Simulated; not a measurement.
# KNbO3: the cost of one run

All numbers are computed with the Python package of the program. Level of theory: DFT PBE, plane waves, norm-conserving potentials.

## (1) Starting point

It takes space group Pm-3m (No. 221, cubic). The conventional cell has a = 4.029 Å, b = 4.029 Å, c = 4.029 Å, α = 90.00°, β = 90.00°, γ = 90.00°. K (site symmetry m-3m) is surrounded by 12 O at 2.85 Å. Nb (site symmetry m-3m) has 6 O at 2.01 Å as nearest neighbours. O (site symmetry 4/mmm) has 2 Nb at 2.01 Å and 4 K at 2.85 Å as nearest neighbours.

The script holds or builds the structure itself.

## (2) The code

run_ase_relax.py

```python
import warnings

import dft as az
from ase import Atoms
from ase.calculators.calculator import Calculator, all_changes
from ase.optimize import FIRE
import numpy as np

FUNCTIONAL = "PBE"
MESH = (4, 4, 4)
SMEARING = "fixed"


class DFT(Calculator):
    implemented_properties = ["energy", "free_energy", "forces"]

    def calculate(self, atoms=None, properties=("energy",), system_changes=all_changes):
        super().calculate(atoms, properties, system_changes)
        bare = self.atoms.copy()
        bare.set_constraint()
        bare.set_momenta(None)
        job = (
            az.Crystal.from_ase(bare).calculation()
            .functional(FUNCTIONAL)
            .pseudopotentials("nc")
            .kpoints(*MESH)
            .occupations(SMEARING)
            .scf(lower_state_search="standard", self_checks="high")
            .forces()
        )
        report = job.run(threads=1).report
        self.results["energy"] = self.results["free_energy"] = report["lagrangian_ev"]
        self.results["forces"] = np.array(report["forces_ev_ang"])


def main() -> None:
    warnings.simplefilter("ignore")
    atoms = Atoms(
        ["K", "Nb", "O", "O", "O"],
        cell=[(4.02918278, 0.0, 0.0), (0.0, 4.02918278, 0.0), (0.0, 0.0, 4.02918278)],
        scaled_positions=[
            (0.0, 0.0, 0.0),
            (0.5, 0.5, 0.5),
            (0.0, 0.5, 0.5),
            (0.5, 0.0, 0.5),
            (0.5, 0.5, 0.0),
        ],
        pbc=True,
    )
    atoms.rattle(0.07, seed=14)
    atoms.calc = DFT()
    before = atoms.get_potential_energy(), atoms.get_volume()
    optimiser = FIRE(atoms, logfile=None)


    def tell():
        fmax = np.linalg.norm(atoms.get_forces(), axis=1).max()
        print(f"step {optimiser.nsteps:2d}  E = {atoms.get_potential_energy():.5f} eV  fmax = {fmax:.4f}  V = {atoms.get_volume():.3f} A^3")


    optimiser.attach(tell)
    met = optimiser.run(fmax=0.03, steps=15)
    print("threshold met:", bool(met), " energy gained:", round(before[0] - atoms.get_potential_energy(), 5), "eV")
    print("cell lengths and angles:", np.round(atoms.cell.cellpar(), 3))
    print(np.round(atoms.get_scaled_positions(), 4))


if __name__ == "__main__":
    main()
```

## (3) What the engine is handed

The engine receives this input (first run):

```yaml
crystal:
  lattice:
    - [4.02918278, 0.0, 0.0]
    - [0.0, 4.02918278, 0.0]
    - [0.0, 0.0, 4.02918278]
  atoms:
    - { symbol: K, position: [0.026951802317519685, 0.0013757186072897662, 0.0030225377345457355] }
    - { symbol: Nb, position: [0.49874327874705343, 0.46517828411545703, 0.502513523827609] }
    - { symbol: O, position: [-0.02608017786693625, 0.5036676572827439, 0.49030216398464666] }
    - { symbol: O, position: [0.5188417946484588, -0.0032364475363117194, 0.5002547157306636] }
    - { symbol: O, position: [0.48131386264373743, 0.5111580058910064, -0.0031330347820532935] }
kpoints:
  mp_grid:
    grid: [4, 4, 4]
hamiltonian:
  xc: pbe
  pseudopotentials:
    kind: nc
scf:
  self_checks: high
  lower_state_search: standard
  occupations:
    method: fixed
output:
  forces: true
```

## (4) The run

Run with:

```sh
python run_ase_relax.py
```

**Question.** How long does this script take on 1 thread of Arm Neoverse V2, shared host, and how much memory does it need?

About 6.2 min, with a peak of 0.57 GiB.
